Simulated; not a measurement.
**Zn2Cd3Se5: rattling a relaxed structure**

It was reached by relaxing an invented guess, and it needn't be the stable form of this composition.

These are results of DFT PBE, scalar-relativistic, plane waves, PAW, not measurements. Settings: cutoff 420 eV, Γ-centred mesh 10×10×10 on the computed 10-atom cell, Gaussian smearing of 0.02 eV; no spin polarisation.

The cell below (10 atoms, space group I-4m2 (No. 119)) is relaxed within its symmetry.

```
Zn Cd Se
1.0
    -2.11525    2.11525   15.15741
     2.11525   -2.11525   15.15741
     2.11525    2.11525  -15.15741
Zn Cd Se
2 3 5
Direct
  0.90172 0.90172 0.00000
  0.09828 0.09828 0.00000
  0.69657 0.69657 0.00000
  0.30343 0.30343 0.00000
  0.50000 0.50000 0.00000
  0.25000 0.75000 0.50000
  0.85711 0.35711 0.50000
  0.44633 0.94633 0.50000
  0.05367 0.55367 0.50000
  0.64289 0.14289 0.50000
```

For the test it was strained at random (σ = 1.5 % a component), the atoms were moved at random (σ = 0.15 Å), and all was relaxed again on a coarse 4×4×4 mesh (in the run’s order of axes) with 0.10 eV smearing, with no symmetry imposed.

Problem. Does it come back?

Solution. It returns, within 1 meV/atom of the unmoved cell on that mesh and with the same symmetry when read at 0.1 Å (P1 at 0.01 Å, so small strains and shifts remain). So it is stable against the distortions that fit this cell and that this random move excites. Modes that don't fit the cell aren't tested.

Wall time of the runs with 10 atoms in the input, where recorded: PBE single point, 13 s; PBE cell relaxation (2 runs), 3.5 to 9.3 min each. They ran on 4 threads of Intel Xeon at 2.5 GHz (Skylake/Cascade Lake). Launch command: `dft run input.yaml --threads 4 --pin off --max-ram 8192MiB --backend cpu --events-out ev --progress --plain --runs-dir out`. Each time covers all that its run computed. The hosts were shared, and the program was a development build.
